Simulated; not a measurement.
## LaSb in the zincblende structure

The computed numbers are results of r²SCAN, scalar-relativistic (no spin polarisation) in a plane-wave PAW code at 500 eV, 6×6×6 k-mesh, Gaussian smearing of 0.05 eV; PAW files: the program's generated set soft_2.

```
La Sb
1.0
     0.00000    3.63816    3.63816
     3.63816    0.00000    3.63816
     3.63816    3.63816    0.00000
La Sb
1 1
Direct
  0.00000 0.00000 0.00000
  0.25000 0.25000 0.25000
```

This is a trial structure; measured cells of the compound in the Crystallography Open Database are in space group Fm-3m (rock salt).

The cell above was scaled in volume, its shape and atoms being fixed by the lattice's symmetry. Energies are counted from the cell above.

The cell is relaxed to zero pressure at this level.

| V (Å³/atom) | ΔE (meV/atom) | P from the stress (GPa) |
| --- | --- | --- |
| 46.229 | 8.88 | 1.53 |
| 47.192 | 2.14 | 0.73 |
| 48.155 | 0.00 | 0.00 |
| 49.119 | 2.01 | -0.66 |
| 50.082 | 7.81 | -1.26 |
| 51.526 | 22.84 | -2.05 |

Question: Do the energies and the pressures agree? Compare −ΔE/ΔV between neighbouring points (1 meV/Å³ = 0.1602 GPa) with the mean of their pressures.

Answer: 
```json
{"interval (Å³/atom)": "46.23 to 47.19", "−ΔE/ΔV (GPa)": "1.1", "mean P (GPa)": "1.1"}
{"interval (Å³/atom)": "47.19 to 48.16", "−ΔE/ΔV (GPa)": "0.4", "mean P (GPa)": "0.4"}
{"interval (Å³/atom)": "48.16 to 49.12", "−ΔE/ΔV (GPa)": "-0.3", "mean P (GPa)": "-0.3"}
{"interval (Å³/atom)": "49.12 to 50.08", "−ΔE/ΔV (GPa)": "-1.0", "mean P (GPa)": "-1.0"}
{"interval (Å³/atom)": "50.08 to 51.53", "−ΔE/ΔV (GPa)": "-1.7", "mean P (GPa)": "-1.7"}
```
They differ by 0.01 GPa at most.

Question: What do the two routes give for V0, B0 and B0′?

Answer: A third-order Birch–Murnaghan fit of the energies: V0 = 48.15 Å³/atom, B0 = 35 GPa, B0′ = 3.9. A polynomial of P in ln V, with B = −dP/d ln V at P = 0: V0 = 48.15 Å³/atom, B0 = 35 GPa, B0′ = 3.9.

B0·V0 = 34.6 GPa × 48.15 Å³ = 10.40 eV/atom sets the scale: near the minimum ΔE ≈ ½ B0 V0 x², with x = V/V0 − 1, and a pressure of 0.3 GPa squeezes the volume by about 1 %. At the ends of the curve: x = −4.0 % predicts 8.3 meV/atom and the run gives 8.9; x = +7.0 % predicts 25.5 meV/atom and the run gives 22.8. Compression costs more and expansion less than the parabola says, since the crystal stiffens as it shrinks; B0′ measures that.

These numbers lack spin–orbit coupling.

Time and hardware: 6 of the runs behind this (r2SCAN single point; inputs of 2 atoms) took 1.4 to 8.7 s of wall time each (median 1.5 s), on 2 threads (processor not recorded). The program was a development build.
